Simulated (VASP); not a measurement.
# B49N50 (a cell with a defect) in VASP: relaxation of the atoms with PBE

Aim: the relaxation of the atoms of B49N50 (a cell with a defect) with PBE.

All numbers are computed with VASP 6.6.1; they aren't measurements. Logs are shortened: lines on timing, memory, paths and dates and some standing lists are left out, and cuts for length are marked.

### Step 1. The crystal as given

The cell holds a defect, 99 atoms: a = 12.560 Å, b = 12.560 Å, c = 6.660 Å, α = 90.00°, β = 90.00°, γ = 120.00°.

The cell was built by a generator and needn't be a form met in nature.

### Step 2. Relaxation of the atoms, PBE, collinear spin, ferromagnetic start

INCAR reads:

```
SYSTEM = B49N50
  PREC = Accurate
  ENCUT = 420
  EDIFF = 1E-5
  ISMEAR = 0
  SIGMA = 0.01
  LREAL = Auto
  LASPH = .TRUE.
  NELM = 100
  ALGO = Normal
  ISIF = 2
  LWAVE = .FALSE.
  LCHARG = .FALSE.
  ISPIN = 2
  MAGMOM = 0.66 0 0.66 0 0 0 0 0 0 0 0 0 0 0 0 0 0 0 0 0 0 0 0 0 0 0 0 0 0 0 0 0 0 0 0 0 0 0 0 0 0.66 0 0 0 0 0 0 0 0 0 0 0 0 0 0 0 0 0 0 0 0 0 0 0 0 0 0 0 0 0 0 0 0 0 0 0 0 0 0 0 0 0 0 0 0 0 0 0 0 0 0 0 0 0 0 0 0 0 0
  LORBIT = 11
  NUPDOWN = 2
  GGA = PE
  IBRION = 2
  NSW = 40
  EDIFFG = -0.01
  NELECT = 398
  ISYM = 0
  NCORE = 4
```

KPOINTS reads:

```
regular mesh
0
G
  1 1 1
  0 0 0
```

POSCAR reads:

```
B49N50
1.0
   12.5600000000      0.0000000000      0.0000000000
   -6.2800000000     10.8772790715      0.0000000000
    0.0000000000      0.0000000000      6.6600000000
N B
50 49
Direct
    0.1333333333      0.0666666667      0.2500000000
    0.0666666667      0.1333333333      0.7500000000
    0.1333333333      0.2666666667      0.2500000000
    0.0666666667      0.3333333333      0.7500000000
    0.1333333333      0.4666666667      0.2500000000
    0.0666666667      0.5333333333      0.7500000000
[... 91 lines left out ...]
    0.8666666667      0.9333333333      0.2500000000
    0.9333333333      0.8666666667      0.7500000000
```

Potentials or basis: VASP PAW PBE potentials, release 64 (N, B).

Started as:

```sh
cat potpaw_PBE.64/N/POTCAR potpaw_PBE.64/B/POTCAR > POTCAR
mpirun -np 8 vasp_gam > vasp.out
```

OUTCAR:

```text
SYSTEM = B49N50
   PREC = Accurate
   ENCUT = 420
   EDIFF = 1E-5
   ISMEAR = 0
   LREAL = Auto
   LASPH = .TRUE.
   NELM = 100
   ISIF = 2
   ISPIN = 2
   LORBIT = 11
   NUPDOWN = 2
   GGA = PE
   IBRION = 2
   NSW = 40
   EDIFFG = -0.01
   NELECT = 398
   ISYM = 0

 ion  position               nearest neighbor table
   1  0.133  0.067  0.250-  58 1.45  60 1.45
   2  0.067  0.133  0.750-  51 1.45  53 1.45  91 1.45
   3  0.133  0.267  0.250-  52 1.45  62 1.45
   4  0.067  0.333  0.750-  53 1.45  55 1.45  93 1.45
   5  0.133  0.467  0.250-  54 1.45  52 1.45  64 1.45
   6  0.067  0.533  0.750-  55 1.45  57 1.45  95 1.45
   7  0.133  0.667  0.250-  56 1.45  54 1.45  66 1.45
   8  0.067  0.733  0.750-  57 1.45  59 1.45  97 1.45
   9  0.133  0.867  0.250-  58 1.45  56 1.45  68 1.45
[... 29 lines left out ...]
  39  0.733  0.867  0.250-  88 1.45  86 1.45  98 1.45
  40  0.667  0.933  0.750-  89 1.45  81 1.45  79 1.45
  41  0.933  0.067  0.250-  90 1.45  98 1.45
  42  0.867  0.133  0.750-  91 1.45  93 1.45  81 1.45
  43  0.933  0.267  0.250-  92 1.45  90 1.45  52 1.45
  44  0.867  0.333  0.750-  93 1.45  95 1.45  83 1.45
  45  0.933  0.467  0.250-  94 1.45  92 1.45  54 1.45
  46  0.867  0.533  0.750-  95 1.45  97 1.45  85 1.45
  47  0.933  0.667  0.250-  96 1.45  94 1.45  56 1.45
[... 50 lines left out ...]
  98  0.867  0.933  0.250-  49 1.45  41 1.45  39 1.45
  99  0.933  0.867  0.750-  50 1.45  48 1.45  10 1.45

IMPORTANT INFORMATION: All symmetrisations will be switched off!
NOSYMM: (Re-)initialisation of all symmetry stuff for point group C_1.

----------------------------------------------------------------------------------------

                                     Primitive cell

  volume of cell :     909.8800

  direct lattice vectors                    reciprocal lattice vectors
    12.560000000  0.000000000  0.000000000     0.079617834  0.045967378  0.000000000
    -6.280000000 10.877279072  0.000000000     0.000000000  0.091934756  0.000000000
     0.000000000  0.000000000  6.660000000     0.000000000  0.000000000  0.150150150

  length of vectors
    12.560000000 12.560000000  6.660000000     0.091934756  0.091934756  0.150150150

  position of ions in fractional coordinates (direct lattice)
     0.133333333  0.066666667  0.250000000
     0.066666667  0.133333333  0.750000000
     0.133333333  0.266666667  0.250000000
     0.066666667  0.333333333  0.750000000
     0.133333333  0.466666667  0.250000000
     0.066666667  0.533333333  0.750000000
[... 91 lines left out ...]
     0.866666667  0.933333333  0.250000000
     0.933333333  0.866666667  0.750000000

  ion indices of the primitive-cell ions
   primitive index   ion index
                 1           1
                 2           2
                 3           3
                 4           4
                 5           5
                 6           6
[... 91 lines left out ...]
                98          98
                99          99

----------------------------------------------------------------------------------------

 KPOINTS: regular mesh

Automatic generation of k-mesh.
 Grid dimensions read from file:
 generate k-points for:    1    1    1

 Generating k-lattice:

  Cartesian coordinates                     Fractional coordinates (reciprocal lattice)
     0.079617834  0.045967378  0.000000000     1.000000000  0.000000000  0.000000000
     0.000000000  0.091934756  0.000000000     0.000000000  1.000000000  0.000000000
     0.000000000  0.000000000  0.150150150     0.000000000  0.000000000  1.000000000

  Length of vectors
     0.091934756  0.091934756  0.150150150

  Shift w.r.t. Gamma in fractional coordinates (k-lattice)
     0.000000000  0.000000000  0.000000000

 Subroutine IBZKPT returns following result:
 ===========================================

 Found      1 irreducible k-points:

 Following reciprocal coordinates:
            Coordinates               Weight
  0.000000  0.000000  0.000000      1.000000
   k-points           NKPTS =      1   k-points in BZ     NKDIM =      1   number of bands    NBANDS=    250
   number of dos      NEDOS =    301   number of ions     NIONS =     99
   total plane-waves  NPLWV = 338688
   dimension x,y,z NGX =    84 NGY =   84 NGZ =   48
   dimension x,y,z NGXF=   168 NGYF=  168 NGZF=   96
   ions per type =              50  49
   NGX,Y,Z   is equivalent  to a cutoff of  11.12, 11.12, 11.98 a.u.
   NGXF,Y,Z  is equivalent  to a cutoff of  22.24, 22.24, 23.96 a.u.
 SYSTEM =  B49N50
   PREC   = accura    normal or accurate (medium, high low for compatibility)
   ISTART =      0    job   : 0-new  1-cont  2-samecut
   ICHARG =      2    charge: 1-file 2-atom 10-const
   ISPIN  =      2    spin polarized calculation?
   LNONCOLLINEAR =      F non collinear calculations
   LSORBIT =      F    spin-orbit coupling
   LASPH  =      T    aspherical Exc in radial PAW
   ENCUT  =  420.0 eV  30.87 Ry    5.56 a.u.  20.99 20.99 11.13*2*pi/ulx,y,z
[... 49 lines left out ...]
  ---------------------------------------------------
  free energy    TOTEN  =      -856.76295917 eV

  energy without entropy =     -856.76295917  energy(sigma->0) =     -856.76295917

------------------------ aborting loop because EDIFF is reached ----------------------------------------

  FORCE on cell =-STRESS in cart. coord.  units (eV):
  Direction    XX          YY          ZZ          XY          YZ          ZX
  --------------------------------------------------------------------------------------
  -------------------------------------------------------------------------------------
  Total       -6.4694160     -6.4692038     20.8364069     -0.0000656      0.0000006      0.0000006
  in kB      -11.3917782    -11.3914045     36.6901318     -0.0001155      0.0000010      0.0000010
  external PRESSURE =       4.6356497 kB  Pullay stress =       0.0000000 kB
[... 380 lines left out ...]
  FREE ENERGIE OF THE ION-ELECTRON SYSTEM (eV)
  ---------------------------------------------------
  free  energy   TOTEN  =      -857.1546456567 eV

  energy  without entropy=     -857.1546456567  energy(sigma->0) =     -857.15464566

[... ionic steps 4 to 15 ...]

--------------------------------------- Ionic step       16  -------------------------------------------

 number of electron     398.0000087 magnetization       1.9999999

------------------------ aborting loop because EDIFF is reached ----------------------------------------

  FORCE on cell =-STRESS in cart. coord.  units (eV):
  Direction    XX          YY          ZZ          XY          YZ          ZX
  --------------------------------------------------------------------------------------
  -------------------------------------------------------------------------------------
  Total       -1.0225567     -1.0239822     20.7692158     -0.0001732     -0.0000000     -0.0000000
  in kB       -1.8005859     -1.8030960     36.5718173     -0.0003050     -0.0000000     -0.0000000
  external PRESSURE =      10.9893785 kB  Pullay stress =       0.0000000 kB
[... 251 lines left out ...]
  energy  without entropy=     -857.2298993865  energy(sigma->0) =     -857.22989939

--------------------------------------- Ionic step       18  -------------------------------------------

 number of electron     398.0000087 magnetization       1.9999999

 Free energy of the ion-electron system (eV)
  ---------------------------------------------------
  ext. energy  EPLUGINS =         0.00000000
  ---------------------------------------------------
  free energy    TOTEN  =      -857.22991612 eV

  energy without entropy =     -857.22991612  energy(sigma->0) =     -857.22991612

 E-fermi :   2.5634     XC(G=0):  -9.9787

 val. band max:        2.6431678634   @ k =   0.0000   0.0000   0.0000
 cond. band min:       4.2378244268   @ k =   0.0000   0.0000   0.0000
 fundamental gap:      1.5946565634
 Fermi energy:         2.7350281940

 spin component 1

 k-point     1 :       0.0000    0.0000    0.0000
  band No.  band energies     occupation
      1     -15.6688      1.00000
      2     -15.3217      1.00000
      3     -14.9814      1.00000
      4     -14.9513      1.00000
      5     -14.9513      1.00000
      6     -14.8702      1.00000
[... 203 lines left out ...]
    210       7.4150      0.00000
    211       7.4313      0.00000
 Fermi energy:         2.5633627978

 spin component 2

 k-point     1 :       0.0000    0.0000    0.0000
  band No.  band energies     occupation
      1     -15.6650      1.00000
      2     -15.3081      1.00000
      3     -14.9805      1.00000
      4     -14.9482      1.00000
      5     -14.9482      1.00000
      6     -14.8641      1.00000
[... 203 lines left out ...]
    210       7.4146      0.00000
    211       7.4306      0.00000
 [bands above 211 left out]

------------------------ aborting loop because EDIFF is reached ----------------------------------------

  FORCE on cell =-STRESS in cart. coord.  units (eV):
  Direction    XX          YY          ZZ          XY          YZ          ZX
  --------------------------------------------------------------------------------------
  -------------------------------------------------------------------------------------
  Total       -1.0155955     -1.0174849     20.7708550     -0.0001333     -0.0000000     -0.0000000
  in kB       -1.7883282     -1.7916551     36.5747037     -0.0002347     -0.0000000     -0.0000000
  external PRESSURE =      10.9982401 kB  Pullay stress =       0.0000000 kB
[... 114 lines left out ...]
  FREE ENERGIE OF THE ION-ELECTRON SYSTEM (eV)
  ---------------------------------------------------
  free  energy   TOTEN  =      -857.2299161249 eV

  energy  without entropy=     -857.2299161249  energy(sigma->0) =     -857.22991612

 reached required accuracy - stopping structural energy minimisation

 total charge

# of ion       s       p       d       tot
------------------------------------------
    1        1.257   2.578   0.000   3.834
    2        1.233   2.768   0.000   4.001
    3        1.257   2.578   0.000   3.834
    4        1.232   2.764   0.000   3.995
    5        1.233   2.747   0.000   3.981
    6        1.231   2.761   0.000   3.992
[... 91 lines left out ...]
   98        0.746   1.440   0.000   2.186
   99        0.741   1.417   0.000   2.158
--------------------------------------------------
tot         98.067 207.111   0.000 305.178

 magnetization (x)

# of ion       s       p       d       tot
------------------------------------------
    1        0.039   0.394   0.000   0.433
    2       -0.000  -0.000   0.000  -0.000
    3        0.039   0.394   0.000   0.433
    4       -0.000  -0.000   0.000  -0.001
    5        0.003   0.025   0.000   0.029
    6        0.000  -0.000   0.000  -0.000
[... 91 lines left out ...]
   98        0.000   0.001   0.000   0.001
   99       -0.000  -0.000   0.000  -0.000
--------------------------------------------------
tot          0.145   1.404   0.000   1.549
```

Wall time 16 min (8 MPI ranks of Intel Xeon Platinum 8488C (Sapphire Rapids), shared host); peak memory 0.26 GiB.

Results:

```yaml
Free_energy: -857.2299 eV
Energy_gained_by_relaxing: 4.7 meV/atom
Ionic_steps: 18
Largest_force_after_relaxing: 0.008 eV/Å
Net_moment: 2.00 μB per cell
Site_moments: N +0.43, -0.00, +0.03, +0.01, +0.00; B +0.00, +0.01, -0.00 μB
Valence_electrons_inside_the_program's_atomic_spheres: N 3.83, 4.00, 3.98, 3.99; B 2.15, 2.19, 2.17, 2.16
```

Forces in eV/Å, atoms in the order of the input:
```
N    0.001 -0.001  0.000
N    0.000  0.000  0.000
N    0.000  0.001  0.000
N   -0.002  0.001  0.000
N   -0.002  0.004  0.000
N   -0.003 -0.001  0.000
N   -0.007 -0.004  0.000
N   -0.003 -0.002  0.000
N    0.002 -0.003  0.000
N    0.000 -0.002  0.000
N    0.004 -0.001  0.000
N    0.001  0.001  0.000
N    0.001  0.000  0.000
N    0.002  0.001  0.000
N    0.002  0.004  0.000
N    0.000 -0.001  0.000
N    0.000  0.004  0.000
N   -0.002 -0.001  0.000
N    0.004 -0.002  0.000
N   -0.001  0.001  0.000
N    0.000  0.008  0.000
N    0.000  0.004  0.000
N    0.001  0.001  0.000
N    0.001  0.000  0.000
N    0.002  0.001  0.000
N    0.003 -0.001  0.000
N    0.007 -0.004  0.000
N    0.002 -0.001  0.000
N   -0.004 -0.002  0.000
N    0.000  0.003  0.000
N   -0.004 -0.001  0.000
N    0.000  0.004  0.000
N   -0.001  0.001  0.000
N    0.000  0.001  0.000
N    0.000  0.000  0.000
N    0.001  0.000  0.000
N    0.000 -0.002  0.000
N    0.003 -0.002  0.000
N   -0.002 -0.003  0.000
N    0.001  0.001  0.000
N   -0.001 -0.001  0.000
N   -0.001  0.001  0.000
N   -0.001  0.000  0.000
N   -0.001  0.000  0.000
N   -0.002  0.001  0.000
N   -0.001  0.000  0.000
N    0.000 -0.002  0.000
N    0.000 -0.001  0.000
N    0.000 -0.001  0.000
N    0.000 -0.002  0.000
B    0.000  0.000  0.000
B    0.002  0.002  0.000
B    0.000  0.001  0.000
B    0.006 -0.003  0.000
B    0.002  0.003  0.000
B    0.000  0.007  0.000
B    0.004  0.003  0.000
B    0.003  0.002  0.000
B    0.004  0.000  0.000
B    0.000 -0.003  0.000
B    0.002 -0.003  0.000
B   -0.002  0.002  0.000
B    0.000  0.000  0.000
B    0.000  0.003  0.000
B   -0.002  0.003  0.000
B    0.001  0.001  0.000
B    0.000  0.003  0.000
B    0.003 -0.002  0.000
B    0.003 -0.001  0.000
B   -0.006 -0.004  0.000
B    0.000 -0.005  0.000
B   -0.001 -0.001  0.000
B    0.000 -0.002  0.000
B   -0.006 -0.003  0.000
B   -0.001  0.001  0.000
B   -0.001  0.001  0.000
B   -0.004  0.003  0.000
B    0.000 -0.001  0.000
B   -0.003 -0.001  0.000
B    0.006 -0.004  0.000
B   -0.002 -0.003  0.000
B    0.000 -0.005  0.000
B    0.000 -0.002  0.000
B   -0.004  0.003  0.000
B    0.000  0.000  0.000
B    0.000  0.007  0.000
B   -0.002  0.001  0.000
B   -0.003 -0.002  0.000
B   -0.004  0.000  0.000
B    0.000 -0.003  0.000
B    0.000  0.000  0.000
B    0.001 -0.001  0.000
B    0.000  0.000  0.000
B    0.004  0.003  0.000
B    0.001  0.001  0.000
B    0.000  0.001  0.000
B    0.002  0.001  0.000
B   -0.003  0.002  0.000
B    0.000  0.000  0.000
```

The path:
| step | energy change (eV) | largest force (eV/Å) | pressure (GPa) |
| --- | --- | --- | --- |
| 1 | 0.0000 | 2.3922 | 0.46 |
| 2 | 2.2709 | 6.0499 | 2.49 |
| 3 | -0.3917 | 0.8693 | 0.74 |
| 4 | -0.3569 | 0.7879 | 1.11 |
| 5 | -0.4411 | 0.2822 | 0.88 |
| 6 | -0.4520 | 0.2097 | 1.03 |
| 7 | -0.4566 | 0.1438 | 0.98 |
| 8 | -0.4625 | 0.1104 | 1.05 |
| 9 | -0.4628 | 0.0990 | 1.04 |
| 10 | -0.4653 | 0.1261 | 1.08 |
| 11 | -0.4655 | 0.1027 | 1.07 |
| 12 | -0.4666 | 0.0557 | 1.10 |
| 13 | -0.4666 | 0.0555 | 1.09 |
| 14 | -0.4668 | 0.0348 | 1.10 |
| 15 | -0.4669 | 0.0199 | 1.10 |
| 16 | -0.4669 | 0.0190 | 1.10 |
| 17 | -0.4669 | 0.0124 | 1.10 |
| 18 | -0.4670 | 0.0079 | 1.10 |

Final structure:
```
N B
1.0
    12.56000    0.00000    0.00000
    -6.28000   10.87728    0.00000
     0.00000    0.00000    6.66000
N B
50 49
Direct
  0.13699 0.06302 0.25000
  0.06667 0.13333 0.75000
  0.13699 0.27398 0.25000
  0.06658 0.33333 0.75000
  0.13356 0.46750 0.25000
  0.06660 0.53331 0.75000
  0.13355 0.66678 0.25000
  0.06660 0.73329 0.75000
  0.13356 0.86606 0.25000
  0.06658 0.93325 0.75000
  0.33394 0.06644 0.25000
  0.26675 0.13342 0.75000
  0.33446 0.26723 0.25000
  0.26675 0.33333 0.75000
  0.33394 0.46750 0.25000
  0.26664 0.53328 0.75000
  0.33345 0.66689 0.25000
  0.26664 0.73332 0.75000
  0.33345 0.86655 0.25000
  0.26664 0.93336 0.75000
  0.53322 0.06645 0.25000
  0.46671 0.13340 0.75000
  0.53359 0.26671 0.25000
  0.46678 0.33339 0.75000
  0.53358 0.46687 0.25000
  0.46671 0.53331 0.75000
  0.53322 0.66678 0.25000
  0.46668 0.73332 0.75000
  0.53311 0.86655 0.25000
  0.46668 0.93336 0.75000
  0.73250 0.06644 0.25000
  0.66669 0.13340 0.75000
  0.73312 0.26671 0.25000
  0.66670 0.33339 0.75000
  0.73333 0.46667 0.25000
  0.66670 0.53330 0.75000
  0.73312 0.66642 0.25000
  0.66669 0.73329 0.75000
  0.73250 0.86606 0.25000
  0.66672 0.93336 0.75000
  0.92603 0.06302 0.25000
  0.86667 0.13342 0.75000
  0.93277 0.26723 0.25000
  0.86661 0.33339 0.75000
  0.93329 0.46687 0.25000
  0.86661 0.53330 0.75000
  0.93329 0.66642 0.25000
  0.86661 0.73322 0.75000
  0.93277 0.86554 0.25000
  0.86667 0.93325 0.75000
  0.13306 0.06693 0.75000
  0.06634 0.33172 0.25000
  0.13306 0.26613 0.75000
  0.06676 0.53329 0.25000
  0.13314 0.46624 0.75000
  0.06677 0.73348 0.25000
  0.13319 0.66660 0.75000
  0.06634 0.93462 0.25000
  0.13314 0.86689 0.75000
  0.26539 0.13367 0.25000
  0.33310 0.06687 0.75000
  0.26539 0.33172 0.25000
  0.33304 0.26652 0.75000
  0.26656 0.53313 0.25000
  0.33310 0.46624 0.75000
  0.26679 0.73339 0.25000
  0.33324 0.66647 0.75000
  0.26656 0.93344 0.25000
  0.33323 0.86676 0.75000
  0.46652 0.13324 0.25000
  0.53340 0.06680 0.75000
  0.46639 0.33320 0.25000
  0.53328 0.26672 0.75000
  0.46652 0.53329 0.25000
  0.53328 0.46656 0.75000
  0.46661 0.73339 0.25000
  0.53340 0.66660 0.75000
  0.46661 0.93322 0.25000
  0.53353 0.86676 0.75000
  0.66671 0.13324 0.25000
  0.73376 0.06687 0.75000
  0.66662 0.33323 0.25000
  0.73344 0.26672 0.75000
  0.66661 0.53338 0.25000
  0.73333 0.46666 0.75000
  0.66671 0.73348 0.25000
  0.73344 0.66672 0.75000
  0.66688 0.93344 0.25000
  0.73376 0.86689 0.75000
  0.86828 0.13367 0.25000
  0.93387 0.06693 0.75000
  0.86680 0.33320 0.25000
  0.93348 0.26652 0.75000
  0.86677 0.53338 0.25000
  0.93328 0.46656 0.75000
  0.86680 0.73361 0.25000
  0.93328 0.66672 0.75000
  0.86828 0.93462 0.25000
  0.93348 0.86696 0.75000
```

Caveat: the cell carries a net charge on a neutralising background, which shifts energy and pressure; the cell is charged against a uniform background, so pressure and absolute levels hang on convention; the cutoff is under 1.25 times the usual one of these potentials, so pressure, stress and relaxed cells hold a basis-set (Pulay) error; the total moment is fixed, so each spin has its own Fermi level.
